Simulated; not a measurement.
## An added O started as a split pair with an O atom in monoclinic HfO2, 97 atoms, charge +1 (first site at 0.464, 0.419, 0.580 in fractions of the cell)

All numbers come from an electronic-structure code (PAW, plane waves, no spin–orbit coupling) at the single k point (¼, ¼, ¼) without its symmetry partners. The atoms were relaxed with PBEsol in a fixed cell; other functionals are single points on those atoms unless said otherwise. The valence top and gap of the host come from its small cell on a dense mesh, with the band extrema sought between the mesh points, lined up by the mean potential, PBEsol gap 3.97 eV, HSE06 gap 5.67 eV. The charge correction uses an assumed dielectric constant of 18.

Relaxed structure:

```xyz
97
Lattice="10.1920 0.0000 -0.0281 0.0000 10.3531 0.0000 -1.7307 0.0000 10.3983" Properties=species:S:1:pos:R:3 pbc="T T T"
Hf    1.2180    0.2351    1.0898
Hf    0.3367    0.2051    6.2824
Hf    1.2114    5.4193    1.0633
Hf    0.3755    5.4071    6.2821
Hf    6.3095    0.2537    1.0955
Hf    5.4680    0.1991    6.2672
Hf    6.3188    5.4044    1.0685
Hf    5.6312    5.4996    6.2805
Hf    3.4103    2.8239    1.4849
Hf    2.4572    2.6956    6.7745
Hf    3.4281    8.0056    1.4969
Hf    2.5744    7.9820    6.7094
Hf    8.5240    2.8203    1.5052
Hf    7.6698    2.8290    6.6887
Hf    8.5109    8.0032    1.4925
Hf    7.6943    8.0301    6.7048
Hf    2.9584    5.0441    4.0286
Hf    2.1346    4.9601    9.2990
Hf    2.9904   10.1280    4.1108
Hf    2.1347   10.1277    9.3222
Hf    8.1261    4.9702    4.0677
Hf    7.2231    4.9641    9.3049
Hf    8.0701   10.1627    4.0842
Hf    7.2139   10.1408    9.3039
Hf    0.8013    2.3699    3.6934
Hf   -0.1088    2.3768    8.9031
Hf    0.7714    7.5774    3.6758
Hf   -0.0606    7.5523    8.8794
Hf    5.8577    2.4163    3.6950
Hf    5.0323    2.3723    8.8956
Hf    5.8842    7.5615    3.6589
Hf    5.0258    7.5485    8.8778
O     0.0645    1.7539    1.7912
O    -0.8034    1.7560    6.9800
O     0.0538    6.9409    1.7713
O    -0.7795    6.9455    6.9662
O     5.1161    1.7327    1.8189
O     4.1623    1.5391    7.1333
O     5.1282    6.8915    1.7888
O     4.2818    6.8357    6.9951
O     4.6224    4.2899    0.7515
O     4.1352    3.0236    5.4781
O     4.6109    9.4928    0.7973
O     3.7595    9.4481    5.9751
O     9.6868    4.3423    0.7975
O     8.8458    4.3500    6.0008
O     9.6813    9.5212    0.8037
O     8.8020    9.5449    5.9913
O     4.2352    3.6297    3.2737
O     3.3320    3.4903    8.5349
O     4.1682    8.6387    3.3837
O     3.3253    8.6460    8.5896
O     9.2831    3.4534    3.3982
O     8.3712    3.4404    8.6045
O     9.2409    8.6279    3.4052
O     8.4129    8.6428    8.5994
O    -0.3889    0.8602    4.3731
O    -1.2593    0.8615    9.5904
O    -0.3294    6.0228    4.3714
O    -1.2392    6.0335    9.5664
O     4.6995    0.8707    4.3890
O     3.8139    0.9204    9.6329
O     4.7179    6.0669    4.4249
O     3.8431    6.0593    9.5852
O     1.8555    3.9482    2.4834
O     0.9751    3.9225    7.6938
O     1.8579    9.1174    2.4907
O     1.0108    9.1016    7.6904
O     6.9749    3.9373    2.4739
O     6.0875    3.9503    7.6585
O     6.9489    9.1212    2.4794
O     6.0991    9.1036    7.6802
O     2.7777    1.3406    0.1016
O     1.8816    1.2892    5.3146
O     2.7946    6.5216    0.0941
O     1.9697    6.5015    5.2959
O     7.8821    1.3433    0.1028
O     6.9982    1.3698    5.2993
O     7.8854    6.5211    0.0839
O     7.0887    6.5670    5.2740
O     2.3706    1.2826    2.7197
O     1.4604    1.2507    7.9202
O     2.3496    6.4587    2.6824
O     1.5055    6.4307    7.8937
O     7.4321    1.2922    2.7086
O     6.5709    1.2779    7.8876
O     7.4537    6.4473    2.6825
O     6.6400    6.4669    7.8911
O     1.5182    3.8489    5.1049
O     0.5560    3.8547   10.2848
O     1.4187    9.0061    5.0999
O     0.5653    9.0309   10.2887
O     6.5782    3.9131    5.0660
O     5.6608    3.8518   10.2781
O     6.5157    9.0382    5.0772
O     5.6477    9.0310   10.2792
O     3.8607    4.2947    6.0148
```

Chemical potentials μ are those of reference phases of the elements at zero temperature by the same functional (the usual solids, diamond for C, grey Sn, and the molecules H2, N2, O2, F2, Cl2, Br2 and S8).

| functional | E(defect) − E(host) − Σ nμ + q·E_VBM (eV) | monopole (eV) | alignment (eV) | formation energy at E_F = VBM (eV) | moment (μB) | wall time, shared host |
| --- | --- | --- | --- | --- | --- | --- |
| PBEsol | 1.16 | 0.11 | 0.05 | 1.32 | 1.0 | 51 s on NVIDIA GB300 (relaxation) |
| HSE06 | 0.91 | 0.11 | 0.06 | 1.08 | 1.0 | 2.9 min on NVIDIA GB300 |

HSE06 one-electron levels near the gap (the ten most localised at most), from the host's valence top, not corrected for the charge's images:

```
level (eV)  spin  filling  atoms sharing it  element of the atom with most weight
     -0.30  down     1.00              40.9                                spread
     -0.25    up     1.00              22.1                                     O
     -0.11    up     1.00              24.0                                     O
     -0.08  down     1.00              20.1                                     O
     -0.07    up     1.00              26.9                                     O
     -0.02  down     1.00              18.4                                     O
      2.27  down     0.00               3.7                                     O
      5.86    up     0.00              36.5                                spread
      5.89  down     0.00              44.5                                spread
```

PBEsol tends to spread a hole over several anions where a hybrid would trap it on one, and single points on PBEsol atoms lack that distortion.

All elements are taken at their own reference at once; growth conditions shift these energies, within the limits that competing phases set.

One k point and a cell of this size can leave errors of several tenths of an eV in such numbers.
